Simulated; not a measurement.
**Relaxing chromium (omega (AlB2-type))**

These are results of DFT, revPBE, plane waves (420 eV) with PAW, scalar-relativistic, not measurements. The PAW files were generated under PBE, with cores re-solved for the functional.

k-point mesh 9×9×13, Fermi-Dirac smearing 0.05 eV, starting moments 1.50 ×3 μB. Cell and atoms relax.

Starting structure:

```
CELL_PARAMETERS angstrom
4.07706 0.00000 0.00000
-2.03853 3.53084 0.00000
0.00000 0.00000 2.49924
ATOMIC_POSITIONS crystal
Cr 0.00000 0.00000 0.00000
Cr 0.33333 0.66667 0.50000
Cr 0.66667 0.33333 0.50000
```

Task: The pressure at the start is 2.6 GPa. By how much does the volume change?

Result: From 11.99 to 12.02 Å³ per atom, 0.2 %. The final cell has a = 4.255 Å, c = 2.300 Å (c/a = 0.541).

Task: How much energy does the relaxation gain?

Result: 115.4 meV per atom.

Path of the relaxation (the plane waves are chosen anew near the end, which can shift the energy a little):

```csv
step,E − E(final) (meV/atom),V (Å³/atom),P (GPa),max force (eV/Å)
0,115.40,11.993,2.55,0.000
1,49.63,12.058,-0.37,0.000
2,3.10,11.830,3.54,0.000
3,0.36,12.028,-0.32,0.000
4,0.32,12.012,-0.02,0.000
5,0.00,12.012,0.14,0.000
6,0.00,12.019,0.00,0.000
7,0.00,12.019,0.00,0.000
```

Task: Which magnetic state does it end in?

Result: non-magnetic.

The revPBE relaxation behind this (3 atoms in its input) took 69 s of wall time on 2 threads (processor not recorded). The program was a development build.
